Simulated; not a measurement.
Level of theory: DFT PBE, scalar-relativistic, plane waves, PAW. All cells share a 420 eV cutoff and Γ-centred k meshes spaced at most about 0.3 Å⁻¹ (about 0.25 or finer for metals, 2π included). No spin polarisation in the final relaxations.

Temperature and zero-point effects are left out.

Compare these two cells of In₂SbN, each relaxed at this level.

A.

```
CELL_PARAMETERS angstrom
3.99946 0.00000 0.00000
0.00000 3.99946 0.00000
0.00000 0.00000 5.59424
ATOMIC_POSITIONS crystal
In 0.50000 0.50000 0.50000
In 0.00000 0.00000 0.00000
Sb 0.00000 0.00000 0.50000
N 0.50000 0.50000 0.00000
```

B.

```
CELL_PARAMETERS angstrom
3.11239 0.00000 0.00000
0.00000 3.11239 0.00000
0.00000 0.00000 8.55136
ATOMIC_POSITIONS crystal
In 0.00000 0.00000 0.66697
In 0.00000 0.00000 0.33303
Sb 0.50000 0.50000 0.00000
N 0.50000 0.50000 0.50000
```

Problem. Which is lower in energy, and by how much?

Solution. B is lower, by 164 meV/atom. A has space group P4/mmm (No. 123), 22.4 Å³/atom and no gap on its mesh; B has space group P4/mmm (No. 123), 20.7 Å³/atom and no gap. Counting In or Sb atoms around N (for each partner element, those within 1.25 times its shortest distance or 1.15 times the sum of covalent radii, where it is the nearest in units of that sum or under 1.3; the shortest distance is added where it exceeds 1.18 times the sum of covalent radii), A has N 6 from 2.8 Å and B has N 8 from 2.6 Å. Even the lower one lies +0.68 eV/atom against the reference forms of the elements (uncorrected), so neither is stable at this level. Both come from invented guesses. A third cell relaxed alike, in P-4m2, lies 0.38 eV/atom below the lower of the two.

No dispersion correction is applied, so the spacing and binding between layers, chains or molecules are poorly described (P4/mmm at 20.7 Å³/atom), and this can change margins and order among such cells. These runs have no spin–orbit coupling, which can matter for Sb. Cells relaxed within their symmetry can be saddle points.

Time and hardware: 3 of the runs behind this (PBE cell relaxation; inputs of 4 atoms) took 3.6 to 5.4 min of wall time each, on one thread of Intel Xeon at 2.5 GHz (Skylake/Cascade Lake). Launch command: `dft run input.yaml --threads 1 --pin off --max-ram 2560MiB --backend cpu --events-out ev --progress --plain --runs-dir out`. The hosts were shared with other jobs. The program was a development build.
